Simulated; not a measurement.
## ¹³⁵Ba nuclear quadrupole resonance in BaBr2

Cell: a COD entry whose atoms were relaxed with PBE, the cell held.

```
CELL_PARAMETERS angstrom
8.27600 0.00000 0.00000
0.00000 4.95600 0.00000
0.00000 0.00000 9.91900
ATOMIC_POSITIONS crystal
Ba 0.24648 0.25000 0.11546
Ba 0.25352 0.75000 0.61546
Ba 0.74648 0.25000 0.38454
Ba 0.75352 0.75000 0.88454
Br 0.02537 0.25000 0.83221
Br 0.47463 0.75000 0.33221
Br 0.52537 0.25000 0.66779
Br 0.97463 0.75000 0.16779
Br 0.14217 0.25000 0.42779
Br 0.35783 0.75000 0.92779
Br 0.64217 0.25000 0.07221
Br 0.85783 0.75000 0.57221
```

Sites (sets of like atoms) are named by element and the number of their first atom in this list.

All values are calculated (DFT, r2SCAN, plane waves and PAW, scalar-relativistic, 500 eV cutoff, Γ-centred 4×6×3 k-points, Fermi–Dirac smearing 0.02 eV), not measured.

¹³⁵Ba: I = 3/2, Q = 153.0 mb (year-2017 value). Static lattice, zero field.

Q: At which frequencies do the ¹³⁵Ba NQR lines lie?

A: For I = 3/2 there is one line, ν = (|C_Q|/2)(1 + η²/3)^½.

```json
{"site": "Ba", "atoms": "1, 2, 3, 4", "V_zz (10²¹ V/m²)": "-4.60", "C_Q (MHz)": "-17.0", "η": "0.68", "line frequencies (MHz)": "9.15"}
```

Q: And for Ba-137 (I = 3/2, Q = 236.0 mb) on Ba?

A: C_Q scales with Q to -26.3 MHz, with lines at 14.1 MHz.

Without spin–orbit coupling (the program notes it for Ba) the gradients can shift by some per cent, and by up to a factor of two, as the program warns.

The run behind this (12 atoms in its input) took 1.8 min of wall time on one thread of Arm Neoverse V1. Command: `dft run input.yaml --threads 1 --pin off --max-ram 2560MiB --backend cpu --events-out ev --progress --plain --runs-dir out`. The host was shared, so the time is rough. The program was a development build.
